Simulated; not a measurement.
Kick test of a cell of YSeF

The cell was found from a structure generator's guess, not taken from experiment.

The calculation used an electronic-structure code, DFT PBE+D3(BJ), scalar-relativistic, plane waves, PAW. Cutoff 420 eV; k points 6×6×6 on the computed 3-atom cell (Γ-centred); Gaussian smearing, width 0.02 eV; no spin polarisation.

The cell below (3 atoms, space group R3m (No. 160)) is relaxed within its symmetry.

```
CELL_PARAMETERS angstrom
1.99694 1.15293 4.50846
-1.99694 1.15293 4.50846
0.00000 -2.30586 4.50846
ATOMIC_POSITIONS crystal
Y 0.70885 0.70885 0.70885
Se 0.49687 0.49687 0.49687
F 0.00327 0.00327 0.00327
```

For the test a repeat of it with 6 atoms (edges 3.99, 5.06, 6.92 Å) was strained at random (σ = 1.5 % a component), the atoms were moved at random (σ = 0.05 Å), and all was relaxed again on a coarse 4×4×2 mesh (in the run’s order of axes) with 0.10 eV smearing, with no symmetry imposed.

**Question.** Does it come back?

**Answer.** It returns, within 1 meV/atom of the unmoved cell on that mesh and with the same symmetry when read at 0.1 Å (Cm at 0.01 Å, so small strains and shifts remain). So it is stable against the distortions that fit this cell and that this random move excites. Modes that don't fit the cell aren't tested.

Wall time of the runs, where recorded: PBE+D3(BJ) single point (6 atoms), 6.1 s; PBE+D3(BJ) cell relaxation (2 runs, 3 to 6 atoms), 21 to 86 s each. They ran on one thread of Arm Neoverse V1. The times give a sense of scale, and aren't a controlled comparison. The hosts were shared with other jobs. The program was a development build.
